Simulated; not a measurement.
**SiS2: the band gap up the ladder of functionals**

The task here is to estimate one member of a computed series from the others.

The runs shown are made with an electronic-structure code. PAW datasets, plane waves. Simulation only: spin-unpolarised, and no claim that this is the phase found in nature.

### Starting point

The cell was relaxed beforehand with r2SCAN.

The sheet's in-plane cell has a = 3.288 Å, b = 3.288 Å (γ = 120.0°), and its outermost atoms lie 2.62 Å apart along the normal. Si has 6 S at 2.31 Å; S has 3 Si at 2.31 Å.

Coordinates:

```
CELL_PARAMETERS angstrom
3.28819 0.00000 0.00000
-1.64409 2.84766 0.00000
0.00000 0.00000 28.98311
ATOMIC_POSITIONS crystal
Si 0.00000 0.00000 0.31053
S 0.33333 0.66667 0.35577
S 0.66667 0.33333 0.26529
```
Two periodic directions, a and b.

The first run:

Contents of input.yaml:

```yaml
crystal:
  lattice:
    - [3.2881898868, 0.0, 0.0]
    - [-1.6440949434, 2.8476559744, 0.0]
    - [0.0, 0.0, 28.983112528]
  atoms:
    - { symbol: Si, position: [0.0, 0.0, 0.3105256549] }
    - { symbol: S, position: [0.3333333333, 0.6666666667, 0.3557661592] }
    - { symbol: S, position: [0.6666666667, 0.3333333333, 0.2652851507] }
  periodic: [true, true, false]
kpoints:
  mp_grid: { grid: [12, 12, 1] }
  band_path:
    path:
      - [0, 0, 0]
      - [0.5, 0, 0]
      - [0.3333333333333, 0.3333333333333, 0]
      - [0, 0, 0]
    npoints: 10
hamiltonian:
  xc: pbe
scf:
  occupations: { method: fermi_dirac, width: 0.02 }
  n_extra_bands: 4
output:
  forces: true
  stress: true
  eigenvalues: true
```

Started as:

```sh
> dft run input.yaml --threads 2 --pin off --max-ram 20275MiB --backend cpu --events-out ev --progress --plain --runs-dir out
```

Among the steps run: PBE band path; Single point with r2SCAN; Single point with HSE06; PBE0 at the same geometry; Single point with LDA; Hartree-Fock; Single point with r2SCANh.

One table of the session follows, with a row left open; its other results are not shown here.

| level | gap (eV) |
| --- | --- |
| PBE | 1.43 |
| r2SCAN | 1.80 |
| HSE06 | 2.29 |
| PBE0 | 3.00 |
| LDA | ? |
| Hartree-Fock | 8.43 |
| r2SCANh | 2.35 |

**Question.** Estimate the row for LDA.

**Answer.** gap (eV): 1.28. In the column «gap (eV)» it is the lowest.

Meshes: PBE 12×12×1, r2SCAN 12×12×1, HSE06 6×6×1, PBE0 6×6×1, LDA 12×12×1, Hartree-Fock 6×6×1, r2SCANh 6×6×1

The gap runs from 1.28 eV (LDA) to 8.43 eV (Hartree-Fock). Against HSE06, PBE is short by 0.86 eV, at 62 % of it, and r2SCAN 78 %. PBE0 lies 0.71 eV above HSE06, which differs from it by screening the long-range exchange.

To keep in mind: Warnings in the runs' records: stress exchange threshold loose, stress scf threshold loose, xc potential rough in thin density.

Time and hardware: 7 timed runs behind this (inputs of 3 atoms) needed 2.2 to 29 s of wall time each (median 15 s), on 2 threads of AMD EPYC 7R13 (Zen 3), plus one NVIDIA H100 GPU for 4 of the runs. For example: LDA single point, 2.2 s on 2 threads; PBE band structure, 3 s on 2 threads; r2SCAN single point, 7 s on 2 threads; PBE0 single point, 15 s on one NVIDIA H100 GPU, with 2 threads; HSE06 single point, 16 s on one NVIDIA H100 GPU, with 2 threads; r2SCANh single point, 23 s on one NVIDIA H100 GPU, with 2 threads. The times give a sense of scale, and aren't a controlled comparison. The hosts were shared with other jobs. The program was a development build.
